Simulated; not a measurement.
All numbers below come from DFT PBE, scalar-relativistic, plane waves, PAW. All cells share a 420 eV cutoff and Γ-centred k meshes spaced at most about 0.3 Å⁻¹ (about 0.25 or finer for metals, 2π included). No spin polarisation.

These are static total energies at zero pressure.

Task: Order these relaxed structures of LuTlAu4 by energy, lowest first, with the energy over the lowest of them.
A.

```
Lu Tl Au
1.0
     0.00000    5.08192    5.08192
     5.08192    0.00000    5.08192
     5.08192    5.08192    0.00000
Lu Tl Au
1 1 4
Direct
  0.25000 0.25000 0.25000
  0.75000 0.75000 0.75000
  0.70674 0.09775 0.09775
  0.09775 0.70674 0.09775
  0.09775 0.09775 0.70674
  0.09775 0.09775 0.09775
```

B.

```
Lu Tl Au
1.0
     0.00000    3.97207    3.97207
     3.97207    0.00000    3.97207
     3.97207    3.97207    0.00000
Lu Tl Au
1 1 4
Direct
  0.00000 0.00000 0.00000
  0.25000 0.25000 0.25000
  0.62523 0.62523 0.12430
  0.62523 0.12430 0.62523
  0.12430 0.62523 0.62523
  0.62523 0.62523 0.62523
```

C.

```
Lu Tl Au
1.0
     3.99518    0.00000    0.00000
     0.00000    3.99518    0.00000
     0.00000    0.00000   10.67031
Lu Tl Au
1 1 4
Direct
  0.50000 0.50000 0.50000
  0.00000 0.00000 0.00000
  0.00000 0.00000 0.74410
  0.00000 0.00000 0.25590
  0.00000 0.00000 0.50000
  0.50000 0.50000 0.00000
```

Result: B (0 meV/atom), C (467 meV/atom), A (522 meV/atom). Forms: B F-43m; C P4/mmm; A F-43m. Counting all near atoms (those within 1.25 times the shortest distance at each site; a plus sign parts nearer from farther groups; a slash parts the counts of unlike sites): B has Lu 16, Tl 16, Au 6+6; C has Lu 4, Tl 6, Au 2/4/6; A has Lu 4, Tl 12+6, Au 4. All come from invented guesses.

These runs have no spin–orbit coupling, which can matter for Au and Tl. Cells relaxed within their symmetry can be saddle points. Some structure types and database cells were kept out of the candidates from the start, so a known form may be missing.
